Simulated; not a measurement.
Stability checks on a candidate for Ti3C2

The structure comes from a generated guess, relaxed at this level; another structure or a mixture of phases may lie lower.

All numbers below come from DFT PBE, scalar-relativistic, plane waves, PAW. The final run on the 5-atom cell used 420 eV, a Γ-centred 12×12×6 mesh, 0.10 eV smearing and no spin polarisation.

```
CELL_PARAMETERS angstrom
3.09576 0.00000 0.00000
-1.54788 2.68101 0.00000
0.00000 0.00000 7.30628
ATOMIC_POSITIONS crystal
Ti 0.66667 0.33333 0.32119
Ti 0.33333 0.66667 0.67881
Ti 0.00000 0.00000 0.00000
C 0.66667 0.33333 0.82353
C 0.33333 0.66667 0.17647
```

Energies over the elements count from the elements' standard structures at the same level, with no fitted energy shifts.

Problem. These tests were run: energy against the elements; random kick, then relaxation without symmetry; phonons on a 3×3×1 q mesh; elastic tensor. What do they show?

Solution.

| test | result |
| --- | --- |
| energy against the elements | −0.74 eV/atom |
| random kick, then relaxation without symmetry | returns |
| phonons on a 3×3×1 q mesh | no imaginary mode on the mesh |
| elastic tensor | least eigenvalue 20 GPa |

It fails none of these tests. Whether a mixture of other phases lies lower isn't tested here.

The reference form of C is held partly by dispersion forces, which this level lacks. The kick test ran on a coarse mesh. The run for the phonons used a 12×12×6 k mesh and Fermi–Dirac smearing of 0.15 eV. The run for the elastic tensor used a 12×12×6 k mesh and Fermi–Dirac smearing of 0.15 eV.

Wall-clock times, where recorded: PBE single point (2 runs, 5 atoms), 2.6 to 9.1 s each; PBE cell relaxation (2 runs, 5 atoms), 39 to 48 s each; PBE elastic-constant run (5 atoms), 12 min; PBE phonon run, 41 min. They ran on one thread of Intel Xeon Platinum 8259CL (Skylake/Cascade Lake). Each time covers all that its run computed. The hosts were shared, and the program was a development build.
